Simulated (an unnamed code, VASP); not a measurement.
**One calculation of SiS2, two programs**

```
CELL_PARAMETERS angstrom
-4.40815 4.40815 4.40815
4.40815 -4.40815 4.40815
4.40815 4.40815 -4.40815
ATOMIC_POSITIONS crystal
Si 0.50000 0.00000 0.50000
Si 0.50000 0.50000 0.00000
Si 0.00000 0.50000 0.50000
S 0.50000 0.75000 0.25000
S 0.50000 0.25000 0.75000
S 0.25000 0.75000 0.50000
S 0.75000 0.25000 0.50000
S 0.25000 0.50000 0.75000
S 0.75000 0.50000 0.25000
```

Alike in both runs: functional PBE; k mesh 4 × 4 × 4; occupations gaussian, width 0.1 eV; no spin polarisation.

The unnamed code relaxed the structure, and its values are those at the end. VASP's run is a single point on that final structure, the one shown.

|  | VASP | unnamed code |
| --- | --- | --- |
| version | VASP 6.6.1 | unnamed code |
| potentials or method | VASP PAW PBE potentials, release 64 (Si, S) | scalar-relativistic, plane waves, PAW |
| plane-wave cutoff (eV) | 520 | 420 |
| valence electrons in the cell | 48 | 48 |

The unnamed code gave:

| Item | Value |
| --- | --- |
| gap on the k mesh at the Fermi level (eV) | none |
| pressure (GPa) | 0.2 |

**Question.** Estimate VASP's values.

**Answer.** gap on the k mesh at the Fermi level (eV): none; pressure (GPa): 0.1.

A gap of «none» marks a metal or a gap that the smearing closes. With one functional, cell and mesh, what is left measures potentials, basis and numerics.

Run times:

|  | unnamed code | VASP |
| --- | --- | --- |
| wall time | 29 s | not given |
| run on | 1 thread | 1 core |
| processor | Arm Neoverse V1 | Intel Xeon Platinum 8488C (Sapphire Rapids) |
| launch command | `dft run input.yaml --threads 1 --pin off --max-ram 2048MiB --backend cpu --events-out ev --progress --plain --runs-dir out` | `mpirun -np 1 vasp_std > vasp.out` |

Each time is that of a single run on a shared host, so it is rough. The unnamed code's time covers its whole relaxation, of 6 steps. The unnamed code was a development build. These times show the scale of the cost.
